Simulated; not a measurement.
# ZnS (P6_3mc): calculation of the dielectric tensor and Born charges in Python

Aim: a calculation of the dielectric tensor and Born charges, for ZnS (P6_3mc), run from a script.

Program: the Python package of the program. Level of theory: DFT PBEsol, plane waves, PAW. These are calculated values, not measurements.

## (1) The structure

It takes space group P6_3mc (No. 186, hexagonal). The conventional cell has a = 3.811 Å, b = 3.811 Å, c = 6.234 Å, α = 90.00°, β = 90.00°, γ = 120.00°. Around Zn (site symmetry 3m) lie 4 S at 2.31 to 2.40 Å. S (site symmetry 3m) has 4 Zn at 2.31 to 2.40 Å in its first shell of neighbours.

No structure file is read: the coordinates are typed or built in the script.

## (2) Script

Contents of zns_eps.py:

```python
"""High-frequency dielectric tensor and Born charges of ZnS."""

import dft
from ase import Atoms
import numpy as np

CUTOFF_EV = 420
MESH = (12, 12, 4)
OCCUPATIONS = "fixed"

atoms = Atoms(
    ["Zn", "Zn", "S", "S"],
    scaled_positions=[
        [1 / 3, 2 / 3, 0.0],
        [2 / 3, 1 / 3, 0.5],
        [1 / 3, 2 / 3, 0.385],
        [2 / 3, 1 / 3, 0.885],
    ],
    cell=[
        [3.811, 0.0, 0.0],
        [-1.9055, 3.300423, 0.0],
        [0.0, 0.0, 6.234],
    ],
    pbc=True,
)
zns = dft.Crystal.from_ase(atoms)

# an insulator: whole occupations
setup = zns.calculation()
setup = setup.functional(dft.Functional.PBESOL)
setup = setup.basis(CUTOFF_EV).kpoints(*MESH, center="gamma")
setup = setup.occupations(OCCUPATIONS)
setup = setup.dielectric()
done = setup.run()
response = done.dielectric
eps = np.asarray(response.eps_inf)

print("eps_inf")
print(np.round(eps, 3) + 0.0)
for site, z in zip(done.lattice.sites, response.zstar_e):
    print(f"{site.symbol:2s} Z* trace/3 = {np.trace(z) / 3:+.3f} e")
print(f"charge neutrality missed by {response.zstar_sum_residual_pre_e:.4f} e before the sum rule")
```

## (3) The input behind the calls

The package turns the script's settings into the engine's input:

```yaml
crystal:
  lattice:
    - [3.811, 0.0, 0.0]
    - [-1.9055, 3.300423, 0.0]
    - [0.0, 0.0, 6.234]
  atoms:
    - { symbol: Zn, position: [0.3333333333333333, 0.6666666666666666, 0.0] }
    - { symbol: Zn, position: [0.6666666666666666, 0.3333333333333333, 0.5] }
    - { symbol: S, position: [0.3333333333333333, 0.6666666666666666, 0.385] }
    - { symbol: S, position: [0.6666666666666666, 0.3333333333333333, 0.8849999999999999] }
basis:
  ecutwfc: 420.0
kpoints:
  mp_grid:
    grid: [12, 12, 4]
    shift: [0.0, 0.0, 0.0]
hamiltonian:
  xc: pbesol
scf:
  occupations:
    method: fixed
dielectric: {}
```

## (4) Launch

Command:

```console
$ python zns_eps.py
```

Without the output at hand: what should come out? Wanted: free energy; gap on the mesh; electronic dielectric constant; largest mean Born charge.

**Answer**, as computed:

| quantity | value |
| --- | --- |
| free energy | -8334.8432 eV (-2083.7108 eV/atom) |
| gap on the mesh | 2.11 eV |
| electronic dielectric constant | 6.01 to 6.08 |
| largest mean Born charge | +1.96 e on Zn |

**Reading.** The mean electronic dielectric constant of 6.03 means a refractive index near 2.46 below the gap, with birefringence. The ions' share of the static constant isn't in it. On the mesh the gap is 2.11 eV; the true edges may lie between its points. A measured gap of ZnS is 3.911 eV (direct; 4 K; a printed reference work, monograph); the calculated 2.11 eV misses it by -46.1 %. Semilocal functionals underestimate gaps, which is the main cause of such a shortfall; excitons and temperature, left out, lower measured gaps and so can't explain it. Notes:
- Under fixed occupations the level called the Fermi level is the highest filled one on the SCF mesh; off the mesh a filled band can lie a little above it.
- Averages over directions belong to no single polarisation, least of all in layered crystals.
- Pressure is positive in compression.
- This is the electronic (clamped-ion) response; a semilocal gap that is too small tends to raise it. The typed mesh is that of the SCF; the response is solved on denser meshes that the run picks.

**Sources of the measured values.**

A printed reference work, monograph reports, for a bulk crystal of ZnS at 4 K: band gap 3.911 eV (direct).

Timing: two timed runs behind this (inputs of 4 atoms) took 4.9 min of wall time each, on one thread of Arm Neoverse V1. The hosts were shared, so the times are rough. The program was a development build.
